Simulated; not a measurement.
Input

```yaml
crystal:
  lattice:
    - [2.6307296819, 0.0, 0.0]
    - [-1.315364841, 2.278278735, 0.0]
    - [0.0, 0.0, 9.5297833385]
  atoms:
    - { symbol: V, position: [0.0, 1.0, 0.0] }
    - { symbol: V, position: [0.0, 1.0, 0.5] }
    - { symbol: V, position: [0.3333333333, 0.6666666667, 0.25] }
    - { symbol: V, position: [0.6666666667, 0.3333333333, 0.75] }
hamiltonian:
  xc: blyp
  pseudopotentials:
    kind: paw
    paw:
      V: "pseudopotentials/V.paw"
basis:
  ecutwfc: 420
  fft_grid_basis: typed
kpoints:
  mp_grid: { grid: [18, 18, 5], shift: [0, 0, 0] }
magnetization:
  spin_polarized: false
scf:
  occupations: { method: fermi_dirac, width: 0.1 }
```

Output

```
Engine: dft, x86_64-unknown-linux-gnu
Pseudopotentials: kind: paw
Pseudopotential: V, paw, valence charge 13, recommended cutoff 420 eV (normal) 
Functional definition: BLYP
  parameter beta = 0.0042
  parameter a = 0.04918
  parameter b = 0.132
  parameter c = 0.2533
  parameter d = 0.349
  exchange = b88_x(beta = beta)
  correlation = lyp_c(a = a, b = b, c = c, d = d)
Crystal: 4 atoms, lattice volume = 57.117 Å³
Basis set: ecut = 420 eV, 1153 PW (Γ), exchange–correlation on 36×36×128 points (8 copies of the dense FFT grid, shifted against one another)
Bands: 32, of which v1, the nominal top of the filled ones, is band 26 counted from 1 (25 counted from 0)
Symmetry: 24 space group operations
Space group: P63/mmc (ITA 194), of the structure as read, at distance tolerance 3.9e-5 Å
k-points: 111 of 1620
Non-local potential: V, projectors of the file, l = 0: 3, l = 1: 2, l = 2: 3, l = 3: 1
PAW form: soft (Blöchl's): semilocal exchange-correlation on the pseudo side does not see the compensation charge
PAW frozen core: V, regenerated for the run's functional, and the local potential with it (the file was generated under x = pbe(κ = 0.804, μ = 0.2195149727645171), c = pbe(β = 0.06672455060314922))
PAW one-centre angular grid: V, 590 points (default); XC on 64 Gauss nodes
Initial density: superposition of atomic densities (neutral atoms: chi_scale 0, normalization atom), corrected by the library's trained network
Initial wavefunctions: pseudopotential atomic-orbital guess
Functional: x = b88, c = lyp
SCF iter   1: F=—  HF=-11675.023704 eV  |F-HF|=—  |Δ(HF+E_count)|=         —  Δρ=2.32e-2  dr2=3.11e-1  ethr=1.77e-3  ⟨swp⟩=3.7  Hψ=24002  notcnv=0
automatic band count: the SCF goes on with 38 bands, as 32 were too few: the levels above may hold too much charge
SCF iter   2: F=—  HF=-11674.968846 eV  |F-HF|=—  |Δ(HF+E_count)|=   5.49e-2  Δρ=1.16e-2  dr2=9.48e-2  ethr=5.98e-4  ⟨swp⟩=2.0  Hψ=6092  notcnv=0  defer=11
SCF iter   3: F=—  HF=-11674.952620 eV  |F-HF|=—  |Δ(HF+E_count)|=   1.62e-2  Δρ=1.90e-3  dr2=2.68e-3  ethr=1.82e-4  ⟨swp⟩=2.0  Hψ=6338  notcnv=0  defer=11
SCF iter   4: F=—  HF=-11674.952662 eV  |F-HF|=—  |Δ(HF+E_count)|=   4.18e-5  Δρ=4.56e-4  dr2=2.59e-4  ethr=5.16e-6  ⟨swp⟩=2.0  Hψ=5186  notcnv=0  defer=11
SCF iter   5: F=—  HF=-11674.952660 eV  |F-HF|=—  |Δ(HF+E_count)|=   1.64e-6  Δρ=1.74e-4  dr2=3.64e-5  ethr=4.98e-7  ⟨swp⟩=2.3  Hψ=5195  notcnv=0  defer=11
SCF iter   6: F=—  HF=-11674.952707 eV  |F-HF|=—  |Δ(HF+E_count)|=   4.73e-5  Δρ=3.44e-5  dr2=4.04e-7  ethr=7.01e-8  ⟨swp⟩=2.1  Hψ=5241  notcnv=0  defer=11
SCF iter   7: F=-11674.952707 eV  HF=-11674.952707 eV  |F-HF|=3.83e-9  |Δ(HF+E_count)|=   6.37e-8  Δρ=7.12e-6  dr2=1.83e-8  ethr=1.92e-10  ⟨swp⟩=2.0  Hψ=7598  notcnv=0
SCF 1 converged in 7 iterations: F = -11674.952707 eV  dr2 = 1.83e-8
SCF converged after 7 iterations
Free energy (F): -11674.952707 eV
Harris-Foulkes:  -11674.952707 eV  (|F-HF|=3.83e-9)
Internal energy: -11674.722926 eV  (E = F + TS)
E sigma→0 (E₀):  -11674.837817 eV
Entropy (-TS):   -0.229781 eV (-57.445 meV/atom)
Fermi energy:    16.206470 eV
--- Per-component energies (eV) ---
  E_band       = -606.183649
  E_kinetic    = 1343.027052
  E_local      = -3778.261732  (includes V_loc(G=0)·N_el)
  E_nonlocal   = -179.172890
  E_hartree    = 1723.323462
  E_xc         = -512.243972
  E_vxc        = -647.906464  (∫ρ·V_xc dr)
  E_paw        = -4486.840304  (= ΣΔE_a)
  E_vpaw       = -790.507436  (= ΣTr[D̂ρ^β])
  E_aug_tail   = 0.001010  (compensation charges beyond the density's cutoff)
  E_ewald      = -5784.619083
  E_core_change = 0.063530  (= ΣΔE_core)
  E_smearing   = -0.229781  (= −TS)
  E_closure    = 0.000000  (closes the sum)
  Σ components = -11674.952707   (vs F -11674.952707, Δ=0.00e0)
```

Time and hardware: the run behind this (4 atoms in its input) needed 5.6 s on 2 threads of Intel Xeon Platinum 8259CL (Skylake/Cascade Lake). The host was shared, so the time is rough. The program was a development build.
